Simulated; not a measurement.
## NiF$_{2}$ from PBE to r2SCAN

```
CELL_PARAMETERS angstrom
4.65829 0.00000 0.00000
0.00000 4.65829 0.00000
0.00000 0.00000 3.06214
ATOMIC_POSITIONS crystal
Ni 0.00000 0.00000 0.00000
Ni 0.50000 0.50000 0.50000
F 0.30400 0.30400 0.00000
F 0.69600 0.69600 0.00000
F 0.80400 0.19600 0.50000
F 0.19600 0.80400 0.50000
```

First run. Method: PBE, PAW datasets, plane waves to 420 eV, 5×5×8 Γ-centred mesh, fermi-dirac occupations of width 0.097 eV. Spin: collinear. Moments: Ni1 +1.6, Ni2 -1.6 μB in small spheres round the atoms.

Second run. All energies were calculated with an electronic-structure code (r2SCAN; 500 eV; 5×5×8 Γ-centred mesh; fermi-dirac occupations of width 0.100 eV). Spin: collinear. Both are single points on the same atoms.

Task: What does the second level change?

Result: The two runs give:

```json
{"quantity": "gap over mesh and path (eV)", "PBE": "1.36", "r2SCAN": "3.02"}
{"quantity": "pressure (GPa)", "PBE": "4.6", "r2SCAN": "-0.3"}
{"quantity": "formation energy (eV/atom)", "PBE": "-1.702", "r2SCAN": "-2.256"}
{"quantity": "net moment (μB/cell)", "PBE": "0.00", "r2SCAN": "0.00"}
{"quantity": "largest force (eV/Å)", "PBE": "0.12", "r2SCAN": "0.09"}
{"quantity": "Bader charge of Ni (e)", "PBE": "+1.39", "r2SCAN": "+1.48"}
{"quantity": "Bader charge of F (e)", "PBE": "-0.69", "r2SCAN": "-0.74"}
```

The gap opens by 1.66 eV. The second level makes the bonding more ionic: Ni goes from +1.39 to +1.48 e. At this fixed cell the pressure falls by 5.0 GPa, so the second level wants a smaller volume than the first. The second run's moments: Ni1 +1.7, Ni2 -1.7 μB in small spheres round the atoms.

Origin of the cell: a known structure type with other elements put in, at an estimated volume. An invented cell need not be a known compound.

Caveats: first run, gaps of Fe, Co and Ni magnets come out low on these datasets; second run, gaps of Fe, Co and Ni magnets come out low on these datasets; the cell is not relaxed; formation energies are at zero smearing against the elements' usual phases under the same functional, gases as free molecules; pressure is positive in compression.

Timing: of two timed runs behind this (inputs of 6 atoms), the shorter took 62 s of wall time and the longer 79 s, on one thread (processor not recorded). The program was a development build.
